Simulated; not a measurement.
PdSb in the zincblende structure

Level of theory: DFT, r²SCAN, scalar-relativistic, no spin polarisation; plane waves to 500 eV with PAW datasets, 10×10×10 k-mesh, Gaussian smearing of 0.05 eV. The datasets are the program's generated set soft_2.

```
Pd Sb
1.0
     0.00000    2.97784    2.97784
     2.97784    0.00000    2.97784
     2.97784    2.97784    0.00000
Pd Sb
1 1
Direct
  0.00000 0.00000 0.00000
  0.25000 0.25000 0.25000
```

This is a trial structure; measured cells of the compound in the Crystallography Open Database are in space group P63/mmc.

The cell is relaxed to zero pressure at this level.

The cell has space group F-43m (read at 0.01 Å). In it the stress is 0.01, 0.01, 0.01, 0.00, 0.00, 0.00 GPa and the largest force component 0.000 eV/Å. Each change below starts from this cell, without further relaxation. Stress is in GPa, positive in compression, in the order xx, yy, zz, yz, xz, xy; energies are counted from the cell above and are free energies with the smearing's entropy, which match forces and stress in a metal.

Problem. What happens when atom 1 (Pd) is moved by 0.05 Å along z?

Solution. The energy changes by 10.4 meV per cell, and the force on it along the shift is -0.419 eV/Å (−F/u = 8.38 eV/Å²). Stress: 0.16, 0.16, -0.02, 0.00, 0.00, 1.69.
```tsv
atom	Fx (eV/Å)	Fy	Fz
Pd1	0.000	0.000	-0.419
Sb2	0.000	0.000	0.419
```
In a harmonic crystal the energy would rise by −½F·u = ½ × 8.38 × 0.05² eV = 10.5 meV, which matches.

Problem. What stress follows from an engineering strain of -1 % in yz, atoms carried along?

Solution. 0.04, 0.01, 0.01, 0.49, 0.00, 0.00 GPa; the energy changes by 0.8 meV per cell.
| atom | Fx (eV/Å) | Fy | Fz |
| --- | --- | --- | --- |
| Pd1 | -0.112 | 0.000 | 0.000 |
| Sb2 | 0.112 | 0.000 | 0.000 |
The change of the stress over the strain gives a clamped-atom stiffness of about 49 GPa for this component.

Problem. All atoms and the cell are disturbed at random:
```
CELL_PARAMETERS angstrom
0.04518 3.00169 3.02042
3.04000 0.05223 3.01337
3.04909 3.00373 0.04315
ATOMIC_POSITIONS crystal
Pd 0.01621 0.92778 0.04525
Sb 0.23379 0.32222 0.20475
```
Give the energy change, the stress and the forces.

Solution. 1957.3 meV per cell; stress 21.15, 11.90, 14.11, -16.52, 22.70, -21.65 GPa.
| atom | Fx (eV/Å) | Fy | Fz |
| --- | --- | --- | --- |
| Pd1 | 6.633 | -5.799 | 6.149 |
| Sb2 | -6.634 | 5.799 | -6.149 |

These numbers lack spin–orbit coupling. The cell is a metal with an odd number of electrons, and spin polarisation wasn't tried.

Time and hardware: 4 timed runs behind this (r2SCAN single point; inputs of 2 atoms) needed 19 to 53 s of wall time each, on 2 threads of Arm Neoverse V2. Launch command: `dft run input.yaml --threads 2 --pin off --max-ram 2662MiB --backend cpu --events-out ev --progress --plain --runs-dir out`. The hosts were shared, and the program was a development build.
